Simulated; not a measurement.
Computed with DFT PBE, scalar-relativistic, plane waves, PAW. Cutoff 420 eV, Γ-centred meshes of about 0.25 Å⁻¹ or finer for metals and 0.3 Å⁻¹ for insulators (2π included), Gaussian smearing. No spin polarisation.

All energies are static (0 K, no zero-point motion).

Two relaxed structures of MgCl4:

A.

```yaml
crystal:
  lattice:
    - [3.74918, 0.00000, 0.00000]
    - [-1.87459, 3.24689, 0.00000]
    - [0.00000, 0.00000, 12.25648]
  atoms:
    - { symbol: Mg, position: [0.00000, 0.00000, 0.00000] }
    - { symbol: Cl, position: [0.00000, 0.00000, 0.41837] }
    - { symbol: Cl, position: [0.00000, 0.00000, 0.58163] }
    - { symbol: Cl, position: [0.66667, 0.33333, 0.89013] }
    - { symbol: Cl, position: [0.33333, 0.66667, 0.10987] }
```

B.

```yaml
crystal:
  lattice:
    - [1.87543, 1.08278, 12.09705]
    - [-1.87543, 1.08278, 12.09705]
    - [0.00000, -2.16556, 12.09705]
  atoms:
    - { symbol: Mg, position: [0.00000, 0.00000, 0.00000] }
    - { symbol: Cl, position: [0.70372, 0.70372, 0.70372] }
    - { symbol: Cl, position: [0.29628, 0.29628, 0.29628] }
    - { symbol: Cl, position: [0.47243, 0.47243, 0.47243] }
    - { symbol: Cl, position: [0.52757, 0.52757, 0.52757] }
```

Question: Which is lower in energy, and by how much?

Answer: They are level within the accuracy (under 1 meV/atom apart). A has space group P-3m1 (No. 164), 29.8 Å³/atom and a gap of 1.93 eV on its mesh; B has space group R-3m (No. 166), 29.5 Å³/atom and a gap of 1.94 eV. Counting Cl atoms around Mg (those within 1.25 times the shortest such distance or 1.15 times the sum of covalent radii, 1.27 where that leaves under three), A and B both have Mg 6. A and B both hold Cl–Cl pairs. Both come from trial cells of a structure search, whose lowest cell (P1, 32.8 Å³/atom) lies 26 meV/atom below the lower of the two.

Weakly bound directions are ill-defined at this level, which has no dispersion term (P-3m1, R-3m), and this can change margins and order among such cells. Kohn–Sham gaps at this level usually fall short of measured ones. With atoms moved at random, A went lower on a coarse mesh, which no converged run confirmed. With atoms moved at random, B (by 26 meV/atom) fell into a lower structure. Some types were kept out of the candidates beforehand, so the set may lack a known form.

Timing: 3 of the runs behind this (PBE cell relaxation; inputs of 5 to 10 atoms) needed 42 s to 11 min of wall time each, on one thread of AMD EPYC 9R45 (Zen 5). Launch command: `dft run input.yaml --threads 1 --pin off --max-ram 2560MiB --backend cpu --events-out ev --progress --plain --runs-dir out`. The hosts were shared, and the program was a development build.
